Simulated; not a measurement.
## Molecular dynamics of ThSi2

Method: PBE, scalar-relativistic; no spin polarisation; PAW, 420 eV, Γ-centred 4×4×4 mesh, 0.05 eV Gaussian smearing. The datasets are the program's generated set soft_2.

The compound is reported in the structure type of the start.

A 1×1×2 supercell of the relaxed crystal (12 atoms) starts from its ideal positions with Maxwell–Boltzmann velocities for 900 K; NVT with a Nosé–Hoover thermostat, time step 2.0 fs.

```xyz
12
Lattice="-2.068 2.068 7.211 2.068 -2.068 7.211 4.136 4.136 -14.423" Properties=species:S:1:pos:R:3 pbc="T T T"
Th    0.000    0.000    0.000
Th    0.000    2.068    3.606
Si    0.000    0.000    6.009
Si    2.068    0.000    2.404
Si    2.068    0.000    4.808
Si    0.000    0.000    8.413
Th    2.068    2.068   -7.211
Th    2.068    4.136   -3.606
Si    2.068    2.068   -1.202
Si    4.136    2.068   -4.808
Si    4.136    2.068   -2.404
Si    2.068    2.068    1.202
```

Task: How do temperature, potential energy and pressure develop over the first steps?

Result: Kinetic energy flows into the lattice: the temperature goes from 900 K to 446 K after 40 fs and is still falling, with the potential energy 56 meV/atom over the start. Starting from the bottom of their wells, the modes swing together and trade kinetic for potential energy, and the thermostat adds or takes energy besides: kinetic plus potential energy has changed by 2 meV/atom at the last step. The run is far too short for thermal averages. The temperature counts 3N − 3 degrees of freedom, and the pressure holds the kinetic part.

```csv
t (fs),T (K),E_pot − E_pot(0) (meV/atom),P (GPa),rms shift (Å),drift of the conserved energy (meV/atom)
0.0,900,0.0,0.57,0.000,0.00
2.0,895,0.6,0.59,0.014,0.00
4.0,880,2.4,0.62,0.028,0.00
6.0,855,5.3,0.68,0.041,0.00
8.0,822,9.3,0.76,0.055,0.01
10.0,781,14.1,0.87,0.067,0.02
12.0,736,19.6,0.98,0.080,0.05
14.0,688,25.3,1.10,0.091,0.07
16.0,641,30.9,1.21,0.102,0.09
18.0,598,36.1,1.32,0.113,0.11
20.0,561,40.6,1.42,0.122,0.12
22.0,531,44.2,1.50,0.131,0.12
24.0,509,46.9,1.57,0.139,0.11
26.0,494,48.8,1.63,0.146,0.10
28.0,485,50.0,1.67,0.153,0.09
30.0,479,50.8,1.70,0.159,0.07
32.0,475,51.4,1.73,0.165,0.06
34.0,471,52.1,1.77,0.170,0.05
36.0,466,53.0,1.81,0.175,0.04
38.0,457,54.2,1.85,0.179,0.04
40.0,446,55.9,1.91,0.184,0.04
```

Positions (Å) and forces (eV/Å) at t = 40.0 fs:

```xyz
12
Lattice="-2.068 2.068 7.211 2.068 -2.068 7.211 4.136 4.136 -14.423" Properties=species:S:1:pos:R:3:forces:R:3 pbc="T T T"
Th   -0.047    0.031    0.130    0.538   -0.451   -0.642
Th    0.043    2.054    3.528    0.067   -0.315    0.769
Si   -0.017   -0.107    5.906    0.270    0.631    0.248
Si    2.116   -0.127    2.595    0.074    0.485   -0.470
Si    2.315   -0.122    4.994   -0.769    0.430   -0.343
Si   -0.057    0.039    8.339    0.032    0.096   -0.013
Th    1.988    2.023   -7.319    0.915   -0.452    0.930
Th    2.091    4.217   -3.595    0.094   -1.163    0.060
Si    2.280    1.989   -1.061   -0.649    0.569   -0.112
Si    4.144    2.159   -4.854   -0.305   -0.395   -0.301
Si    4.161    2.029   -2.528   -0.256    0.385    0.516
Si    2.103    1.968    1.405   -0.010    0.181   -0.642
```

No spin–orbit coupling, a notable omission for heavy elements. The k-mesh is coarse, so small energy differences aren't converged.

The run behind this (12 atoms in its input) took 2.2 min on 8 threads (processor not recorded). Launch command: `dft run input.yaml --threads 8 --pin off --max-ram 12288MiB --backend cpu --events-out ev --progress --plain --runs-dir out`. The program was a development build.
